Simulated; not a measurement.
The elements of this relaxed trial crystal are hidden behind letters.

```
lattice vectors (Å)
   4.1823    0.0000    0.0000
  -2.0911    3.6220    0.0000
   0.0000    0.0000    4.5315
fractional positions
X 0.0000 0.0000 0.0000
Z 0.3333 0.6667 0.5000
Z 0.6667 0.3333 0.5000
```

Level of theory: DFT PBE, scalar-relativistic, plane waves, PAW. Cutoff 420 eV, Γ-centred 12×12×10 mesh (3-atom cell), Gaussian smearing of 0.10 eV, no spin polarisation.

* Space group: P6/mmm (No. 191)
* Conventional cell: a = 4.182 Å, c = 4.531 Å
* Volume per atom: 22.88 Å³
* Density: 8.25 g/cm³
* Formation energy: +0.03 eV/atom
* Gap on the 12×12×10 mesh of the 3-atom cell: 0 eV (a metal)

Energies are uncorrected and count from the elements' standard states at the same level.

Question: X is a lanthanide and Z is a d-block element of period 5. Which elements are they?

Answer: X = La, Z = Ru, so the formula is LaRu2, here in the AlB2 type. Density times volume gives a mean mass of 8.25 × 22.88/1.6605 = 113.7 u per atom, and this set has 113.7 u. La has 12 Ru at 3.31 Å, 6 La at 4.18 Å and 2 La at 4.53 Å; Ru has 3 Ru at 2.41 Å and 6 La at 3.31 Å. Other sets within the hints have nearly the same mass, so mass alone doesn't settle it; this one was computed.

A structure relaxed within its symmetry needn't be a true minimum.

Wall-clock times with 3 atoms in the input, where recorded: PBE single point (2 runs), 1.5 to 7.4 s each; PBE cell relaxation (2 runs), 15 to 31 s each. They ran on one thread of Arm Neoverse V2. This isn't a like-for-like benchmark. The hosts were shared, so the times are rough. The program was a development build.
